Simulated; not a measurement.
# Stability checks on a candidate for PdS2

It was reached by relaxing an invented guess, and it needn't be the stable form of this composition.

Method: DFT PBE, scalar-relativistic, plane waves, PAW. Cutoff 420 eV, Γ-centred 12×12×1 mesh (3-atom cell), Gaussian smearing of 0.02 eV, no spin polarisation.

This is a two-dimensional sheet: the third axis spans vacuum and isn't periodic.

```cif
data_structure
_symmetry_space_group_name_H-M 'P 1'
_symmetry_Int_Tables_number 1
_cell_length_a 3.5525
_cell_length_b 3.5525
_cell_length_c 29.5995
_cell_angle_alpha 90.000
_cell_angle_beta 90.000
_cell_angle_gamma 120.000
_cell_volume 323.51
loop_
_atom_site_label
_atom_site_type_symbol
_atom_site_fract_x
_atom_site_fract_y
_atom_site_fract_z
_atom_site_occupancy
Pd1 Pd 0.00000 0.00000 0.28717 1
S1 S 0.33333 0.66667 0.24525 1
S2 S 0.66667 0.33333 0.32909 1
```

Formation energies are uncorrected and refer to the elements' standard structures at the same level.

Q: These tests were run: energy against the elements; random kick, then relaxation without symmetry; phonons at Γ. What do they show?

A:

```tsv
test	result
energy against the elements	−0.180 eV/atom
random kick, then relaxation without symmetry	returns
phonons at Γ	lowest optical mode 264 cm⁻¹
```

It fails none of these tests. Whether a mixture of other phases lies lower isn't tested here. Phonons away from Γ weren't computed.

The reference form of S is held partly by dispersion forces, which this level lacks. The kick test ran on a coarse mesh. The run for the phonons used a 12×12×1 k mesh.

Wall times, where recorded: PBE single point (3 atoms), 4.4 s; PBE cell relaxation (2 runs, 3 atoms), 20 to 34 s each; PBE phonon run, 2.7 min. They ran on one thread of Intel Xeon Platinum 8488C (Sapphire Rapids). Launch command: `dft run input.yaml --threads 1 --pin off --max-ram 2048MiB --backend cpu --events-out ev --progress --plain --runs-dir out`. The times give a sense of scale, and aren't a controlled comparison. The hosts were shared, and the program was a development build.
